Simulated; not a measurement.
Level of theory: DFT PBE, scalar-relativistic, plane waves, PAW. Several structures of Si3N2 were relaxed, and the powder pattern of one of them was computed from 10° to 70° in 2θ (λ = 1.5406 Å; lines under 1 % are left out).

Cu Kα1 powder pattern (kinematic, no thermal factors).
| 2θ (°) | relative intensity |
| --- | --- |
| 18.79 | 79 |
| 28.34 | 11 |
| 36.23 | 3 |
| 37.51 | 42 |
| 38.10 | 34 |
| 41.12 | 100 |
| 46.63 | 26 |
| 48.16 | 2 |
| 53.59 | 13 |
| 61.73 | 14 |
| 65.18 | 28 |
| 66.02 | 4 |
| 68.50 | 8 |

Question: Which structure gives it?
A.

```cif
data_structure
_symmetry_space_group_name_H-M 'R32:H'
_symmetry_Int_Tables_number 155
_cell_length_a 5.2740
_cell_length_b 5.2740
_cell_length_c 8.3025
_cell_angle_alpha 90.000
_cell_angle_beta 90.000
_cell_angle_gamma 120.000
_cell_volume 200.00
loop_
_atom_site_label
_atom_site_type_symbol
_atom_site_symmetry_multiplicity
_atom_site_Wyckoff_symbol
_atom_site_fract_x
_atom_site_fract_y
_atom_site_fract_z
_atom_site_occupancy
Si1 Si 9 e 0.33333 0.33974 0.16667 1
N1 N 6 c 0.33333 0.66667 0.83345 1
```

B.

```cif
data_structure
_symmetry_space_group_name_H-M 'P-3m1'
_symmetry_Int_Tables_number 164
_cell_length_a 2.8603
_cell_length_b 2.8603
_cell_length_c 9.4398
_cell_angle_alpha 90.000
_cell_angle_beta 90.000
_cell_angle_gamma 120.000
_cell_volume 66.89
loop_
_atom_site_label
_atom_site_type_symbol
_atom_site_symmetry_multiplicity
_atom_site_Wyckoff_symbol
_atom_site_fract_x
_atom_site_fract_y
_atom_site_fract_z
_atom_site_occupancy
Si1 Si 1 a 0.00000 0.00000 0.00000 1
Si2 Si 2 d 0.33333 0.66667 0.76608 1
N1 N 2 d 0.33333 0.66667 0.29756 1
```

C.

```cif
data_structure
_symmetry_space_group_name_H-M 'I4/mmm'
_symmetry_Int_Tables_number 139
_cell_length_a 2.7267
_cell_length_b 2.7267
_cell_length_c 14.0249
_cell_angle_alpha 90.000
_cell_angle_beta 90.000
_cell_angle_gamma 90.000
_cell_volume 104.28
loop_
_atom_site_label
_atom_site_type_symbol
_atom_site_symmetry_multiplicity
_atom_site_Wyckoff_symbol
_atom_site_fract_x
_atom_site_fract_y
_atom_site_fract_z
_atom_site_occupancy
Si1 Si 2 b 0.50000 0.50000 0.00000 1
Si2 Si 4 e 0.00000 0.00000 0.32960 1
N1 N 4 e 0.00000 0.00000 0.19062 1
```

Answer: B. Its strongest line, at 2θ = 41.12°, has d = λ/(2 sin θ) = 2.193 Å and is the (1 0 2) reflection of the conventional P-3m1 cell with a = 2.860 Å, c = 9.440 Å. The others have their strongest lines at 34.0° (A); 47.1° (C).

The cells needn't be stable.
